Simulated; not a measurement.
The calculation used an electronic-structure code, DFT PBE, scalar-relativistic, plane waves, PAW. All cells share a 420 eV cutoff and Γ-centred k meshes spaced at most about 0.3 Å⁻¹ (about 0.25 or finer for metals, 2π included). No spin polarisation.

Temperature and zero-point effects are left out.

Two forms of Al2P3 were relaxed alike.

A.

Space group R-3m:H (No. 166). a = 3.553 Å, b = 3.553 Å, c = 22.496 Å, α = 90.00°, β = 90.00°, γ = 120.00°
```
atom  site  symmetry       x       y       z
  Al    6c        3m  0.3333  0.6667  0.0634
   P    3a       -3m  0.0000  0.0000  0.0000
   P    6c        3m  0.0000  0.0000  0.1964
```

B.

Space group P1 (No. 1). a = 3.403 Å, b = 6.353 Å, c = 8.580 Å, α = 89.15°, β = 87.25°, γ = 75.74°
```json
{"atom": "Al", "site": "1a", "symmetry": "1", "x": "0.3241", "y": "0.6886", "z": "0.7932"}
{"atom": "Al", "site": "1a", "symmetry": "1", "x": "0.7550", "y": "0.2183", "z": "0.7076"}
{"atom": "Al", "site": "1a", "symmetry": "1", "x": "0.7098", "y": "0.2917", "z": "0.0975"}
{"atom": "Al", "site": "1a", "symmetry": "1", "x": "0.3714", "y": "0.8428", "z": "0.4206"}
{"atom": "P", "site": "1a", "symmetry": "1", "x": "0.6158", "y": "0.4175", "z": "0.4676"}
{"atom": "P", "site": "1a", "symmetry": "1", "x": "0.9694", "y": "0.8822", "z": "0.0306"}
{"atom": "P", "site": "1a", "symmetry": "1", "x": "0.8259", "y": "0.8595", "z": "0.6184"}
{"atom": "P", "site": "1a", "symmetry": "1", "x": "0.1882", "y": "0.3457", "z": "0.8802"}
{"atom": "P", "site": "1a", "symmetry": "1", "x": "0.2124", "y": "0.2411", "z": "0.3301"}
{"atom": "P", "site": "1a", "symmetry": "1", "x": "0.5281", "y": "0.7126", "z": "0.1542"}
```

Problem. Which would you expect to be lower, and how large is the difference?

Solution. B is lower, by 56 meV/atom. A has the tetradymite type, space group R-3m (No. 166), 16.4 Å³/atom and no gap on its mesh; B has space group P1 (No. 1), 18.0 Å³/atom and no gap. Counting P atoms around Al (those within 1.25 times the shortest such distance or 1.15 times the sum of covalent radii, 1.27 where that leaves under three; a slash parts the counts of unlike sites), A has Al 6 and B has Al 4/5/6. A holds P–P nets (shortest 2.45 Å); B holds P–P chains (shortest 2.25 Å). The lower one is the more open, so pressure narrows the difference. In A, Al has 6 P at 2.50–2.63 Å; around P on a site of symmetry -3m lie 6 Al at 2.50 Å; P on a site of symmetry 3m has 3 P at 2.45 Å and 3 Al at 2.63 Å. In B, around Al on its first site lie 3 P at 2.36–2.50 Å and 1 P at 2.64 Å; around Al on its second site lie 4 P at 2.36–2.42 Å; P on its first site is surrounded by 2 P at 2.34 Å, 1 Al at 2.41 Å and 1 Al at 2.65 Å; 7 more sites not described. Origin: A, invented; B, invented, then shaken at random and relaxed again. The lowest form computed isn't among them: it has space group C2/m (No. 12), 16.8 Å³/atom and lies 20 meV/atom below the best shown.

In R-3m an odd number of electrons in the primitive cell allows no gap without spin; a larger cell or a magnetic state could open one. Cells relaxed within their symmetry can be saddle points. Some structure types and database cells were kept out of the candidates from the start, so a known form may be missing.
